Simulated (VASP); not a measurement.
# Li2S in VASP: a LDA single point

Aim: gap, levels, forces and stress of Li2S in the antifluorite structure, strained and with displaced atoms at fixed geometry. Runs: LDA. The results are then set beside those of the unnamed code for the same cell.

Code: VASP 6.6.1. PAW datasets, plane waves. (Simulation; spin polarisation is off.)

## Step 1: The cell

Space group P1 (No. 1), triclinic; a = 3.861 Å, b = 3.884 Å, c = 3.929 Å, α = 61.1°, β = 61.6°, γ = 62.3° in the conventional setting, 14.41 Å³ an atom. Near S stand 8 Li at 2.24–2.54 Å; near Li stand 4 S at 2.24–2.52 Å and 1 Li at 2.54 Å; near Li stand 4 S at 2.30–2.54 Å and 1 Li at 2.54 Å.

The structure in full:

```xyz
3
Lattice="0.0107 2.8577 2.7835 2.8313 0.0092 2.7850 2.7637 2.7917 0.0767" Properties=species:S:1:pos:R:3 pbc="T T T"
S     5.4751    2.7789    2.7938
Li    1.3819    1.2601    1.4345
Li    4.2214    4.3730    4.1376
```

## Step 2: LDA

The input, INCAR:

```
ENCUT = 520.000000
SIGMA = 0.020000
EDIFF = 1.00e-07
GGA = CA
PREC = Accurate
IBRION = -1
ISIF = 2
ISMEAR = -1
NBANDS = 13
NELM = 120
NSW = 0
LASPH = .TRUE.
LCHARG = .TRUE.
LELF = .TRUE.
LWAVE = .FALSE.
LREAL = .FALSE.
```

The input, KPOINTS:

```
KPOINTS created by Atomic Simulation Environment
0
Gamma
6 6 6
0 0 0
```

The input, POSCAR:

```
S  Li
 1.0000000000000000
     0.0107000000000000    2.8576999999999999    2.7835000000000001
     2.8313000000000001    0.0092000000000000    2.7850000000000001
     2.7637000000000000    2.7917000000000001    0.0767000000000000
 S   Li
   1   2
Cartesian
  5.4750603500000006  2.7789314900000002  2.7938317900000000
  1.3818542899999999  1.2601128600000000  1.4344678000000002
  4.2213804599999998  4.3729729099999997  4.1376152700000004
```

Potentials: the recommended LDA PAW datasets, 12 valence electrons in the neutral cell.

The run is started by

```console
mpirun -np 1 vasp_std
```

Printed to the terminal (iteration lines stand in OSZICAR):

```text
POSCAR found type information on POSCAR S Li
 POSCAR found :  2 types and       3 ions
 LDA part: xc-table for (Slater(with rela. corr.)+CA(PZ))
 , standard interpolation
 POSCAR, INCAR and KPOINTS ok, starting setup
 FFT: planning ... GRIDC
 FFT: planning ... GRID_SOFT
 FFT: planning ... GRID
 WAVECAR not read
 entering main loop
```

OSZICAR:

```text
N       E                     dE             d eps       ncg     rms          rms(c)
DAV:   1     0.455400029161E+02    0.45540E+02   -0.54106E+03  2912   0.901E+02
DAV:   2    -0.581488668233E+01   -0.51355E+02   -0.48795E+02  3539   0.193E+02
DAV:   3    -0.131084029364E+02   -0.72935E+01   -0.72384E+01  5655   0.476E+01
DAV:   4    -0.132383347583E+02   -0.12993E+00   -0.12990E+00  3766   0.957E+00
DAV:   5    -0.132408820652E+02   -0.25473E-02   -0.25472E-02  4737   0.107E+00    0.407E+00
DAV:   6    -0.129227011073E+02    0.31818E+00   -0.49325E-01  3488   0.282E+00    0.298E+00
DAV:   7    -0.128862546260E+02    0.36446E-01   -0.12028E-01  4312   0.154E+00    0.174E+00
DAV:   8    -0.128847871226E+02    0.14675E-02   -0.19548E-02  3854   0.776E-01    0.694E-01
DAV:   9    -0.128843108961E+02    0.47623E-03   -0.10620E-03  4086   0.180E-01    0.347E-01
DAV:  10    -0.128843136307E+02   -0.27346E-05   -0.22016E-04  3627   0.897E-02    0.510E-02
DAV:  11    -0.128843119376E+02    0.16931E-05   -0.21410E-05  3873   0.343E-02    0.303E-02
DAV:  12    -0.128843120982E+02   -0.16069E-06   -0.21179E-06  4033   0.115E-02    0.567E-03
DAV:  13    -0.128843121712E+02   -0.72923E-07   -0.45935E-07  3802   0.511E-03
   1 F= -.12884312E+02 E0= -.12884312E+02  d E =-.112813E-13
```

OUTCAR, selected sections:

```text
k-points           NKPTS =    112   k-points in BZ     NKDIM =    112   number of bands    NBANDS=     13

   NELECT =      12.0000    total number of electrons

   dimension x,y,z NGX =    30 NGY =   30 NGZ =   30
   dimension x,y,z NGXF=    60 NGYF=   60 NGZF=   60

  energy-cutoff  :      520.00
  volume of cell :       43.22
      direct lattice vectors                 reciprocal lattice vectors
     0.010700000  2.857700000  2.783500000    -0.179865908  0.173053764  0.182284471
     2.831300000  0.009200000  2.785000000     0.174714201 -0.177963163  0.182035527
     2.763700000  2.791700000  0.076700000     0.183542442  0.181646137 -0.187193846

 k-points in reciprocal lattice and weights: KPOINTS created by Atomic Simulation Env
   0.00000000  0.00000000  0.00000000       0.005
   0.16666667  0.00000000  0.00000000       0.009
   0.33333333  0.00000000  0.00000000       0.009
   0.50000000  0.00000000 -0.00000000       0.005
  -0.00000000  0.16666667 -0.00000000       0.009
   0.16666667  0.16666667  0.00000000       0.009
   0.33333333  0.16666667  0.00000000       0.009
   0.50000000  0.16666667  0.00000000       0.009
[... 104 more k-points ...]

 E-fermi :   2.6956

 k-point     1 :       0.0000    0.0000    0.0000
  band No.  band energies     occupation
      1     -41.3201      2.00000
      2     -41.2456      2.00000
      3      -9.3219      2.00000
      4       1.5274      2.00000
      5       1.7447      2.00000
      6       2.1586      2.00000
      7       6.2006      0.00000
      8       7.6658      0.00000
      9       7.7953      0.00000
     10       8.3766      0.00000
     11      12.8666      0.00000
     12      13.2089      0.00000
     13      13.8332      0.00000

 k-point     2 :       0.1667    0.0000    0.0000
  band No.  band energies     occupation
      1     -41.3151      2.00000
      2     -41.2499      2.00000
      3      -9.2127      2.00000
      4       0.7761      2.00000
      5       1.4090      2.00000
      6       1.8700      2.00000
      7       6.9248      0.00000
      8       8.0379      0.00000
      9       8.4412      0.00000
     10       8.6365      0.00000
     11      11.8172      0.00000
     12      12.0539      0.00000
     13      14.4253      0.00000

 k-point     3 :       0.3333    0.0000    0.0000
  band No.  band energies     occupation
      1     -41.3021      2.00000
      2     -41.2615      2.00000
      3      -8.9696      2.00000
      4      -0.7009      2.00000
      5       1.1576      2.00000
      6       1.5951      2.00000
      7       7.6838      0.00000
      8       8.1331      0.00000
      9       8.6545      0.00000
     10       9.7623      0.00000
     11      12.0939      0.00000
     12      12.9253      0.00000
     13      15.1991      0.00000

 k-point     4 :       0.5000    0.0000   -0.0000
  band No.  band energies     occupation
      1     -41.2909      2.00000
      2     -41.2721      2.00000
      3      -8.8323      2.00000
      4      -1.3149      2.00000
      5       1.0505      2.00000
      6       1.4796      2.00000
      7       7.8038      0.00000
      8       8.0817      0.00000
      9       8.6585      0.00000
     10      10.1766      0.00000
     11      14.2966      0.00000
     12      14.4189      0.00000
     13      15.0075      0.00000

 k-point     5 :      -0.0000    0.1667   -0.0000
  band No.  band energies     occupation
      1     -41.3158      2.00000
      2     -41.2491      2.00000
      3      -9.2251      2.00000
      4       0.6213      2.00000
      5       1.5397      2.00000
      6       1.9771      2.00000
      7       6.7531      0.00000
      8       8.2311      0.00000
      9       8.4846      0.00000
     10       8.8744      0.00000
     11      11.5213      0.00000
     12      11.6939      0.00000
     13      14.8744      0.00000

 k-point     6 :       0.1667    0.1667    0.0000
  band No.  band energies     occupation
      1     -41.3138      2.00000
      2     -41.2508      2.00000
      3      -9.1731      2.00000
      4       0.8875      2.00000
      5       1.2011      2.00000
      6       1.4895      2.00000
      7       6.9054      0.00000
      8       7.9807      0.00000
      9       8.7725      0.00000
     10       9.0761      0.00000
     11      10.8807      0.00000
     12      13.3736      0.00000
     13      15.0136      0.00000

 k-point     7 :       0.3333    0.1667    0.0000
  band No.  band energies     occupation
      1     -41.3040      2.00000
      2     -41.2595      2.00000
      3      -8.9656      2.00000
      4      -0.2354      2.00000
      5       0.8954      2.00000
      6       1.1796      2.00000
      7       7.0829      0.00000
      8       8.4763      0.00000
      9       9.1560      0.00000
     10       9.4687      0.00000
     11      11.7356      0.00000
     12      14.1220      0.00000
     13      15.7531      0.00000

 k-point     8 :       0.5000    0.1667    0.0000
  band No.  band energies     occupation
      1     -41.2920      2.00000
      2     -41.2706      2.00000
      3      -8.7946      2.00000
      4      -1.0770      2.00000
      5       0.6585      2.00000
      6       1.1068      2.00000
      7       7.3239      0.00000
      8       8.8581      0.00000
      9       9.1107      0.00000
     10      10.2295      0.00000
     11      12.9395      0.00000
     12      14.5500      0.00000
     13      15.8383      0.00000

 k-point     9 :      -0.3333    0.1667   -0.0000
  band No.  band energies     occupation
      1     -41.2967      2.00000
      2     -41.2661      2.00000
      3      -8.8597      2.00000
      4      -0.8668      2.00000
      5       0.5400      2.00000
      6       1.3463      2.00000
      7       7.8062      0.00000
      8       8.5140      0.00000
      9       8.9575      0.00000
     10      10.6786      0.00000
     11      11.9264      0.00000
     12      13.7897      0.00000
     13      15.2880      0.00000

[... the tables of k-points 10 to 112 left out ...]

  Total       -0.0181395      0.0887330      0.3846451     -0.0450756     -0.1826007      0.2431956
  in kB       -0.6724026      3.2891975     14.2582129     -1.6708856     -6.7687309      9.0148944
  external PRESSURE =       5.6250026 kB  Pullay stress =       0.0000000 kB

 POSITION                                       TOTAL-FORCE (eV/Angst)
 -----------------------------------------------------------------------------------
      5.47506      2.77893      2.79383         0.598683     -0.040712      0.350593
      1.38185      1.26011      1.43447        -0.324215      0.574208     -0.386445
      4.22138      4.37297      4.13762        -0.274469     -0.533496      0.035852
 -----------------------------------------------------------------------------------
    total drift:                                0.000114     -0.000134      0.000227

  FREE ENERGIE OF THE ION-ELECTRON SYSTEM (eV)
  ---------------------------------------------------
  free  energy   TOTEN  =       -12.8843121712 eV

  energy  without entropy=      -12.8843121712  energy(sigma->0) =      -12.88431217
```

Hardware: 1 MPI rank of Intel Xeon Platinum 8488C, shared host.

Gap with LDA: 2.68 eV, valence top at Γ, conduction bottom at (0.50, 0.50, 0.00) among the points of the k mesh. Least direct gap: 4.04 eV. Pressure: 0.56 GPa, and the largest force is 0.764 eV/Å, on atom 2 (Li).

Density in a lattice plane of the grid's cell (edges 3.99 and 3.93 Å, at 0.278 of the third edge), which holds Li.

Values in e/Å³, 12 rows by 12 columns:
```
0.43 0.27 0.15 0.08 0.05 0.05 0.06 0.11 0.20 0.35 0.50 0.54
0.49 0.34 0.19 0.10 0.05 0.04 0.04 0.07 0.14 0.26 0.42 0.53
0.43 0.34 0.21 0.11 0.06 0.04 0.03 0.05 0.08 0.16 0.28 0.39
0.29 0.27 0.19 0.11 0.06 0.04 0.03 0.03 0.05 0.09 0.15 0.24
0.17 0.18 0.15 0.10 0.06 0.04 0.02 0.02 0.03 0.05 0.08 0.13
0.10 0.11 0.11 0.08 0.05 0.04 0.03 0.02 0.02 0.03 0.05 0.07
0.08 0.16 0.18 0.09 0.05 0.04 0.03 0.03 0.03 0.03 0.04 0.05
0.08 0.70 2.17 1.17 0.16 0.05 0.05 0.05 0.05 0.05 0.05 0.05
0.08 0.92 6.09 7.14 1.31 0.08 0.06 0.08 0.09 0.10 0.09 0.07
0.10 0.23 2.84 7.41 3.08 0.24 0.08 0.12 0.15 0.18 0.17 0.14
0.18 0.12 0.29 1.47 1.31 0.23 0.10 0.14 0.21 0.28 0.30 0.25
0.30 0.18 0.11 0.09 0.10 0.09 0.08 0.14 0.24 0.37 0.45 0.41
```
Columns run along the first of these edges and rows up along the second, over one cell in 12 and 12 even steps from the bottom left corner. Atoms in the plane (fractional): Li at (0.23, 0.21).

ELF in the same plane.

Ten even steps from '0' (0.00) to '9' (1.00):
```
877642000000024677888888
887764210000024577888888
888765421000013567788888
888776532100012456778888
888776542100001245677888
887776543110000124567778
777776543210000012356677
666665432110000001234556
444444332100000000012334
111111211100000000000111
000000000000000000000000
000000000000000000000000
001343100000011111110000
003799730000112333322100
003799984100123445544310
001589997200024566665542
210158998400034667777664
531013686300025677777776
753100011000025677888887
776420000000025678888888
```
Columns run along the first of these edges and rows up along the second, over one cell in 24 and 20 even steps from the bottom left corner. Atoms in the plane (fractional): Li at (0.23, 0.21).

Both are smooth fields of the valence electrons: close to the nuclei they are not physical.

Maxima of ELF outside the ion cores: 0.87 in the shell around S, 0.9 Å from S.

## Step 3: Results

```
level  gap (eV)  pressure (GPa)  largest force (eV/Å)  unnamed: gap (eV)  unnamed: pressure (GPa)  unnamed: force (eV/Å)
  LDA     2.68*            0.56                 0.764              2.68                    0.62                 0.760
```

A star marks a gap among the mesh's points alone.

Forces up to 0.76 eV/Å (LDA) show atoms off their equilibrium places at that level. The two codes have different PAW datasets and cutoffs. LDA means the Perdew–Zunger form in VASP and the Perdew–Wang form in the unnamed code.

The LDA single point behind this (3 atoms in its input) took 67 s (wall time) on one MPI rank of Intel Xeon Platinum 8488C. The machine was shared, so the time is rough.
